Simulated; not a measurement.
The calculation used DFT PBE, scalar-relativistic, plane waves, PAW. All cells share a 420 eV cutoff and Γ-centred k meshes spaced at most about 0.3 Å⁻¹ (about 0.25 or finer for metals, 2π included). No spin polarisation.

Each guess is relaxed in cell and atoms at zero pressure, on a coarse mesh first where it starts far from rest and then on a converged one. The steps can't lower the symmetry of the start, but it can rise. Energies are static (0 K, no zero-point motion).

Two unrelaxed guesses for B₂SbP₃:

Guess 1.

```cif
data_structure
_symmetry_space_group_name_H-M 'P6/mmm'
_symmetry_Int_Tables_number 191
_cell_length_a 3.6809
_cell_length_b 3.6809
_cell_length_c 8.7334
_cell_angle_alpha 90.000
_cell_angle_beta 90.000
_cell_angle_gamma 120.000
_cell_volume 102.48
loop_
_atom_site_label
_atom_site_type_symbol
_atom_site_symmetry_multiplicity
_atom_site_Wyckoff_symbol
_atom_site_fract_x
_atom_site_fract_y
_atom_site_fract_z
_atom_site_occupancy
B1 B 2 e 0.00000 0.00000 0.26307 1
Sb1 Sb 1 b 0.00000 0.00000 0.50000 1
P1 P 2 c 0.33333 0.66667 0.00000 1
P2 P 1 a 0.00000 0.00000 0.00000 1
```

Guess 2.

```cif
data_structure
_symmetry_space_group_name_H-M 'P-3m1'
_symmetry_Int_Tables_number 164
_cell_length_a 3.7369
_cell_length_b 3.7369
_cell_length_c 9.0774
_cell_angle_alpha 90.000
_cell_angle_beta 90.000
_cell_angle_gamma 120.000
_cell_volume 109.78
loop_
_atom_site_label
_atom_site_type_symbol
_atom_site_symmetry_multiplicity
_atom_site_Wyckoff_symbol
_atom_site_fract_x
_atom_site_fract_y
_atom_site_fract_z
_atom_site_occupancy
B1 B 2 d 0.33333 0.66667 0.67169 1
Sb1 Sb 1 a 0.00000 0.00000 0.00000 1
P1 P 1 b 0.00000 0.00000 0.50000 1
P2 P 2 d 0.33333 0.66667 0.15693 1
```

Task: Where do they end, and which end is lower?

Result: Guess 2 ends lower, by 1.07 eV/atom. Guess 1: P6/mmm at 17.1 Å³/atom → P6/mmm at 21.7 Å³/atom; Guess 2: P-3m1 at 18.3 Å³/atom → P-3m1 at 14.5 Å³/atom. The shortest distance is 1.84 Å (B–P) in the end of guess 1 and 1.99 Å (B–P) in the end of guess 2. End of guess 1. Conventional cell: a = 4.399 Å, c = 7.783 Å. B is surrounded by 1 P at 1.84 Å, 1 Sb at 2.05 Å and 6 P at 3.14 Å; around Sb lie 2 B at 2.05 Å; P on a site of symmetry -6m2 has 6 P at 2.54 Å and 6 B at 3.14 Å; 1 more site not described. End of guess 2. Conventional cell: a = 3.160 Å, c = 10.071 Å. Around B lie 3 P at 1.99 Å and 3 P at 2.40 Å; Sb has 6 Sb at 3.16 Å and 6 P at 3.25 Å; P on a site of symmetry -3m is surrounded by 6 B at 2.40 Å; 1 more site not described.

Ends held by symmetry can be saddle points. Even the lowest of the cells shown lies +0.41 eV/atom against the elements. Spin–orbit coupling, which can matter for Sb, is left out. Some candidate types were left out of the draw beforehand, so a known form may be missing.
